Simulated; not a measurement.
# Stability checks on a candidate for Mo2WS6

It was reached by relaxing an invented guess, and it needn't be the stable form of this composition.

The calculation used DFT PBE, scalar-relativistic, plane waves, PAW. Settings of the last relaxation (9-atom cell): 420 eV, 6×6×4 k points, Gaussian smearing of 0.02 eV, no spin polarisation.

```
CELL_PARAMETERS angstrom
5.61657 0.00000 0.00000
2.80456 4.88796 0.00000
1.79733 0.03319 7.22362
ATOMIC_POSITIONS crystal
Mo 0.78448 0.38778 0.99662
Mo 0.17214 0.61225 0.99664
W 0.55044 0.00008 0.99602
S 0.41483 0.68342 0.21344
S 0.09984 0.31331 0.21344
S 0.77898 0.99845 0.21375
S 0.90551 0.67050 0.76913
S 0.57421 0.33294 0.76914
S 0.21956 0.00128 0.83182
```

Formation energies are uncorrected and refer to the elements' standard structures at the same level.

**Question.** These tests were run: energy against the elements; phonons on a 2×2×1 q mesh. What do they show?

**Answer.**

| test | result |
| --- | --- |
| energy against the elements | −0.691 eV/atom |
| phonons on a 2×2×1 q mesh | no imaginary mode on the mesh, but the interpolation dips to 28i cm⁻¹ between its points |

It fails none of these tests outright. Whether a mixture of other phases lies lower isn't tested here. Undecided within the accuracy: phonons on a 2×2×1 q mesh.

Weakly bound directions are ill-defined at this level, which has no dispersion term. These runs have no spin–orbit coupling, which can matter for W. The reference form of S is held partly by dispersion forces, which this level lacks. The run for the phonons used a 6×6×4 k mesh. Another cell of Mo2WS6 relaxed alike, in P-6m2, lies 182 meV/atom lower, so this cell isn't the stable form at this level.

Wall-clock times, where recorded: PBE single point (9 atoms), 8.4 s; PBE cell relaxation (2 runs, 9 atoms), 62 s to 2.5 min each; PBE phonon run, 45 min. They ran on 4 threads of Arm Neoverse N1 or Arm Neoverse V2. Launch command: `dft run input.yaml --threads 4 --pin off --max-ram 8192MiB --backend cpu --events-out ev --progress --plain --runs-dir out`. This isn't a like-for-like benchmark. The hosts were shared, so the times are rough. The program was a development build.
